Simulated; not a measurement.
# IrSe2 (Fm-3m): single point with r2SCAN+U

Aim: the single point of IrSe2 with r2SCAN+U.

All numbers are computed with an electronic-structure code; they aren't measurements. Logs are shortened: lines on timing, memory, paths and dates and some standing lists are left out, and cuts for length are marked.

## Step 1: Starting point

Symmetry: Fm-3m, No. 225, cubic system. Conventional cell: a = 6.244 Å, b = 6.244 Å, c = 6.244 Å, α = 90.00°, β = 90.00°, γ = 90.00°. Ir (site symmetry m-3m) has 8 Se at 2.70 Å as nearest neighbours. Se (site symmetry -43m) has 4 Ir at 2.70 Å as nearest neighbours.

The cell comes from a database or a generator and needn't be the stable form of this composition.

## Step 2: Single point, r2SCAN+U

input.yaml

```yaml
crystal:
  lattice:
    - [0.0, 3.12178137, 3.12178137]
    - [3.12178137, 0.0, 3.12178137]
    - [3.12178137, 3.12178137, 0.0]
  atoms:
    - { symbol: Ir, position: [0.0, 0.0, 0.0] }
    - { symbol: Se, position: [0.25, 0.25, 0.25] }
    - { symbol: Se, position: [0.75, 0.75, 0.75] }
hamiltonian:
  xc: r2scan
  pseudopotentials: { kind: paw }
  hubbard: { sites: [{ species: Ir, l: d, u_eff: 4.0 }] }
kpoints:
  mp_grid: { grid: [5, 5, 5] }
scf:
  occupations: { method: gaussian, width: 0.05 }
output:
  forces: true
  stress: true
  eigenvalues: true
```

Potentials or basis: built-in PAW.

Launch:

```console
$ dft run input.yaml --threads 2 --pin off --max-ram 5632MiB --backend cpu --events-out ev --progress --plain --runs-dir out
```

Standard output:

```text
Warning: RAYON_NUM_THREADS=2 ignored (pool sized by the plan → 2); use --threads N
Ir: projections on atomic orbitals take those of the free atom [Kr 4d10 4f14] 5s2 5p6 5d7 6s2, of charge +0.00 (hamiltonian.pseudopotentials.projection_atoms); the dataset's partial waves leave at most 8.4e-5 of an orbital's norm unspanned inside its sphere
Se: projections on atomic orbitals take those of the free atom [Ar] 3d10 4s2 4p4, of charge +0.00 (hamiltonian.pseudopotentials.projection_atoms); the dataset's partial waves leave at most 2.3e-6 of an orbital's norm unspanned inside its sphere
Engine: dft, aarch64-unknown-linux-gnu
Pseudopotentials: kind: paw
Pseudopotential: Ir, paw, valence charge 17, recommended cutoff 500 eV (meta_gga), Ir.paw
Pseudopotential: Se, paw, valence charge 16, recommended cutoff 500 eV (meta_gga), Se.paw
Functional definition: r2SCAN
  parameter k0 = 0.174
  parameter k1 = 0.065
  parameter a1 = 4.9479
  exchange = r2scan_x(k0 = k0, k1 = k1, a1 = a1)
  correlation = r2scan_c
Crystal: 3 atoms, lattice volume = 60.847 Å³
Basis set: ecut = 500 eV, 1471 PW (Γ), exchange–correlation on 144×144×144 points (64 copies of the dense FFT grid, shifted against one another)
Bands: 30, of which v1, the nominal top of the filled ones, is band 25 counted from 1 (24 counted from 0)
Symmetry: 48 space group operations
Space group: Fm-3m (ITA 225), of the structure as read, at distance tolerance 3.9e-5 Å
k-points: 10 of 125
Non-local potential: Ir, projectors of the file, l = 0: 3, l = 1: 2, l = 2: 2, l = 3: 1
Non-local potential: Se, projectors of the file, l = 0: 2, l = 1: 2, l = 2: 3, l = 3: 1
PAW form: soft (Blöchl's): semilocal exchange-correlation on the pseudo side does not see the compensation charge
PAW frozen core: Ir, regenerated for the run's functional (the file was generated under x = pbe(κ = 0.804, μ = 0.2195149727645171), c = pbe(β = 0.06672455060314922))
PAW frozen core: Se, regenerated for the run's functional (the file was generated under x = pbe(κ = 0.804, μ = 0.2195149727645171), c = pbe(β = 0.06672455060314922))
PAW one-centre angular grid: Ir, 590 points (default); XC on 160 Gauss nodes
PAW one-centre angular grid: Se, 590 points (default); XC on 160 Gauss nodes
Initial density: superposition of atomic densities (chi_scale 0.1, normalization cell, long waves kept (reshape's long-wave potential 0.00 eV rms))
Initial wavefunctions: pseudopotential atomic-orbital guess
Functional: x = r2scan, c = r2scan; τ floored in thin density (d = 2e-4 eV/Å³)
SCF iter   1: F=—  HF=-22904.064445 eV  |F-HF|=—  |Δ(HF+E_count)|=         —  Δρ=1.05e-1  dr2=1.40e1  dr2_τ=1.05e0  ethr=3.10e-3  ⟨swp⟩=5.8  Hψ=1130  notcnv=0
preconditioner: auto → LDOS  [insulator: Δε(μ)=0.088 eV  Ē_g=10.364 eV  σ=0.050 eV  W_gap=0.79  n_scr=14 (ndim 8)  ℏωp=21.8 eV  f_vac=0.042  D(μ)=2.36/eV (n_scr^D=14)  ε∞_Penn≈5.4  β→1.0]
SCF iter   2: F=—  HF=-22901.495239 eV  |F-HF|=—  |Δ(HF+E_count)|=    2.57e0  Δρ=2.91e-2  dr2=3.98e-1  dr2_τ=6.27e-1  ethr=3.10e-3  ⟨swp⟩=3.0  Hψ=591  notcnv=0  defer=15
SCF iter   3: F=—  HF=-22901.914325 eV  |F-HF|=—  |Δ(HF+E_count)|=   4.19e-1  Δρ=1.61e-2  dr2=1.12e-1  dr2_τ=1.92e-2  ethr=8.12e-4  ⟨swp⟩=2.0  Hψ=607  notcnv=0  defer=15
SCF iter   4: F=—  HF=-22901.901529 eV  |F-HF|=—  |Δ(HF+E_count)|=   1.28e-2  Δρ=7.75e-3  dr2=2.38e-2  dr2_τ=3.60e-3  ethr=2.28e-4  ⟨swp⟩=2.0  Hψ=578  notcnv=0  defer=15
SCF iter   5: F=—  HF=-22901.874678 eV  |F-HF|=—  |Δ(HF+E_count)|=   2.69e-2  Δρ=4.86e-3  dr2=1.11e-2  dr2_τ=8.54e-4  ethr=4.86e-5  ⟨swp⟩=2.0  Hψ=560  notcnv=0  defer=15
SCF iter   6: F=—  HF=-22901.873197 eV  |F-HF|=—  |Δ(HF+E_count)|=   1.48e-3  Δρ=1.67e-3  dr2=1.43e-3  dr2_τ=6.42e-5  ethr=2.27e-5  ⟨swp⟩=2.8  Hψ=537  notcnv=0  defer=15
SCF iter   7: F=—  HF=-22901.872888 eV  |F-HF|=—  |Δ(HF+E_count)|=   3.08e-4  Δρ=3.68e-4  dr2=7.12e-5  dr2_τ=1.97e-6  ethr=2.92e-6  ⟨swp⟩=2.2  Hψ=438  notcnv=0  defer=15
SCF iter   8: F=—  HF=-22901.872865 eV  |F-HF|=—  |Δ(HF+E_count)|=   2.34e-5  Δρ=9.66e-5  dr2=3.54e-6  dr2_τ=6.69e-7  ethr=1.45e-7  ⟨swp⟩=2.1  Hψ=389  notcnv=0  defer=15
SCF iter   9: F=—  HF=-22901.872866 eV  |F-HF|=—  |Δ(HF+E_count)|=   6.06e-7  Δρ=2.82e-5  dr2=2.04e-7  dr2_τ=5.89e-8  ethr=7.22e-9  ⟨swp⟩=2.0  Hψ=367  notcnv=0  defer=15
SCF iter  10: F=-22901.872866 eV  HF=-22901.872866 eV  |F-HF|=1.96e-9  |Δ(HF+E_count)|=   1.81e-7  Δρ=7.61e-6  dr2=1.57e-8  dr2_τ=3.61e-9  ethr=2.04e-10  ⟨swp⟩=9.5  Hψ=1368  notcnv=0
SCF 1 converged in 10 iterations: F = -22901.872866 eV  dr2 = 1.57e-8
SCF converged after 10 iterations
Free energy (F): -22901.872866 eV
Harris-Foulkes:  -22901.872866 eV  (|F-HF|=1.96e-9)
Internal energy: -22901.868723 eV  (E = F + TS)
E sigma→0 (E₀):  -22901.870794 eV
Entropy (-TS):   -0.004143 eV (-1.381 meV/atom)
Fermi energy:    13.141380 eV
--- Per-component energies (eV) ---
  E_band       = -969.004358
  E_kinetic    = 859.131580
  E_local      = -6059.935308  (includes V_loc(G=0)·N_el)
  E_nonlocal   = -1111.084910
  E_hartree    = 2848.388218
  E_xc         = -449.476139
  E_vxc        = -542.017780  (∫ρ·V_xc dr)
  E_hubbard    = 2.756688  (on-site DFT+U / exact-exchange correction)
  E_vhub       = -10.710237  (the Hubbard potential's part of the band-sum identity)
  E_paw        = -13103.317373  (= ΣΔE_a)
  E_vpaw       = 167.557521  (= ΣTr[D̂ρ^β])
  E_aug_tail   = -0.000424  (compensation charges beyond the density's cutoff)
  E_vtau       = 31.275579  (kinetic-family band-sum trace: ∫τ·v_τ [+ j·A + Jᵃ·Aᵃ] dr)
  E_ewald      = -5884.484622
  E_core_change = -3.846434  (= ΣΔE_core)
  E_smearing   = -0.004143  (= −TS)
  E_closure    = 0.000000  (closes the sum)
  Σ components = -22901.872866   (vs F -22901.872866, Δ=0.00e0)
--- Forces (eV/Å), atoms counted from 1 ---
  atom   1  Ir    -0.00000000    -0.00000000    -0.00000000
  atom   2  Se     0.00000000    -0.00000000    -0.00000000
  atom   3  Se    -0.00000000     0.00000000    -0.00000000
  max |Σ_I F_I| component: 6.94e-18 eV/Å
--- Stress (GPa, compression-positive) ---
       -7.320870       0.000000       0.000000
        0.000000      -7.320870      -0.000000
        0.000000      -0.000000      -7.320870
  P = ⅓ Tr σ = -7.3209 GPa (-73.209 kbar)
--- Band table (eV; the first three rows and the last of 10) ---
  k-point 0: bands = ["-80.3147", "-36.8377", "-36.8377", "-36.8377", "-36.8081", "-36.8081", "-36.8003", "-36.8003", "-36.8003", "-36.7947", "-36.7947", "-36.6158", "-36.6158", "-36.6158", "-3.3646", "0.7709", "6.4847", "6.4847", "6.4847", "9.0595", "9.0595", "12.1446", "12.1446", "12.1446", "14.6121", "14.6121", "14.6121", "16.3615", "17.3300", "17.3300"]
  k-point 1: bands = ["-80.3147", "-36.8353", "-36.8353", "-36.8274", "-36.8067", "-36.8067", "-36.8013", "-36.8008", "-36.8008", "-36.7960", "-36.7960", "-36.6264", "-36.6179", "-36.6179", "-3.0168", "0.1600", "6.7275", "6.7275", "7.5111", "8.8544", "8.8544", "10.2473", "11.6797", "11.6797", "13.4018", "14.3742", "14.3742", "17.2270", "18.5453", "18.5453"]
  k-point 2: bands = ["-80.3147", "-36.8310", "-36.8310", "-36.8081", "-36.8033", "-36.8033", "-36.8027", "-36.8021", "-36.8021", "-36.7993", "-36.7993", "-36.6463", "-36.6213", "-36.6213", "-2.1343", "-0.9339", "7.0974", "7.0974", "8.2311", "9.0480", "9.0480", "9.3026", "10.2760", "10.2760", "12.1425", "14.4736", "14.4736", "18.3810", "20.5782", "20.8468"]
  k-point 9: bands = ["-80.3147", "-36.8260", "-36.8186", "-36.8123", "-36.8056", "-36.8035", "-36.8033", "-36.8018", "-36.8008", "-36.7995", "-36.7971", "-36.6422", "-36.6345", "-36.6275", "-1.6425", "-1.1083", "5.8294", "6.3334", "8.0246", "8.6251", "9.5337", "9.6149", "10.3164", "11.5914", "13.1151", "13.9287", "15.3470", "17.0788", "19.6861", "21.7443"]
Occupation matrices written to <dir>
```

Run time: 3.3 s. Hardware: 2 threads of Arm Neoverse V1, shared host; peak memory 0.54 GiB.

What came out:

| Quantity | Value |
| --- | --- |
| Free energy | -22901.8729 eV |
| Pressure | -7.3 GPa |
| Band gap on the k mesh | none (metal or under the smearing width) |

Eigenvalues of the final occupation matrices:
| site | spin | trace | eigenvalues |
| --- | --- | --- | --- |
| site 1 | 1 | 4.06 | 0.71 0.71 0.71 0.96 0.96 |

Caveat: U without spin polarisation on a metal has little footing; the PAW data sets come from PBE, with cores solved anew for the run's functional, which leaves a small shift of forces and pressure. Spin-orbit coupling is left out, which matters for the levels of Ir.
